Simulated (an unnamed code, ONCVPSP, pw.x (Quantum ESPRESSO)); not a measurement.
What a changed setting does to a pw.x run (bcc Zr)

Potential: optimised norm-conserving Vanderbilt (ONCV), ONCVPSP 4.0.1.1 (patched build), PBE; core [Kr], reference 4d2 5s1.75 5p0.25; waves: 5s: rc 2.45 bohr, ncon 3, nbas 7, qcut 3.4 1/bohr, 2 projectors, debl 2.4 Ha; 5p: rc 3.40 bohr, ncon 4, nbas 7, qcut 2.5 1/bohr, 2 projectors, debl 1.9 Ha; 4d: rc 2.45 bohr, ncon 4, nbas 9, qcut 6.6 1/bohr, 1 projector; local part: polynomial inside 2.30 bohr (lpopt 5, dvloc0 1 Ha); core correction: polynomial model core, fcfact 0.7.

The reference run (k-mesh 13³, cutoffs 50/200 Ry, Fermi–Dirac 0.01 Ry, mixing_beta 0.4, conv_thr 1e-9, no spin) gives -1.01 GPa at 23.074 Å³/atom, where all-electron LAPW gives -0.34 GPa. This run, with its own iteration cap, changes electron_maxstep to 2, a wrong or extreme entry chosen on purpose.

```
&control
  calculation='scf', prefix='x', pseudo_dir='./', outdir='./tmp', tstress=.true., disk_io='none'
/
&system
  ibrav=0, nat=1, ntyp=1, ecutwfc=50, ecutrho=200, nbnd=9,
  occupations='smearing', smearing='fd', degauss=0.01
/
&electrons
  conv_thr=1e-09, mixing_beta=0.4, electron_maxstep=2
/
ATOMIC_SPECIES
Zr 1.0 Zr.UPF
CELL_PARAMETERS angstrom
  -1.79344322 1.79344322 1.79344322
  1.79344322 -1.79344322 1.79344322
  1.79344322 1.79344322 -1.79344322
ATOMIC_POSITIONS crystal
Zr 0.0000 0.0000 0.0000
K_POINTS automatic
13 13 13 0 0 0
```

```bash
pw.x < Zr.scf.in > Zr.scf.out
```

Problem. How does the run end?

Solution. It does not reach self-consistency within its iteration cap.

```
Message from routine setup:
     using ibrav=0 with symmetry is DISCOURAGED, use correct ibrav instead
     lattice parameter (alat)  =       5.8701  a.u.
     unit-cell volume          =     155.7111 (a.u.)^3
     number of electrons       =         4.00
     number of Kohn-Sham states=            9
     kinetic-energy cutoff     =      50.0000  Ry
     charge density cutoff     =     200.0000  Ry
     scf convergence threshold =      1.0E-09
     Exchange-correlation= PBE
     number of k points=    84  Fermi-Dirac smearing, width (Ry)=  0.0100
     iteration #  1     ecut=    50.00 Ry     beta= 0.40
     total energy              =     -11.07888852 Ry
     estimated scf accuracy    <       0.01487987 Ry
     iteration #  2     ecut=    50.00 Ry     beta= 0.40
     total energy              =     -11.07800270 Ry
     estimated scf accuracy    <       0.00268340 Ry
     convergence NOT achieved after   2 iterations: stopping
     Message from routine punch:
     Nothing written, as per user request (disk_io='none')
```

The run took about 2.9 s on one core of a shared host (AMD EPYC 9R45 96-Core Processor, 96 threads, 376 GiB, load 75).

Quantum ESPRESSO was version 7.5.
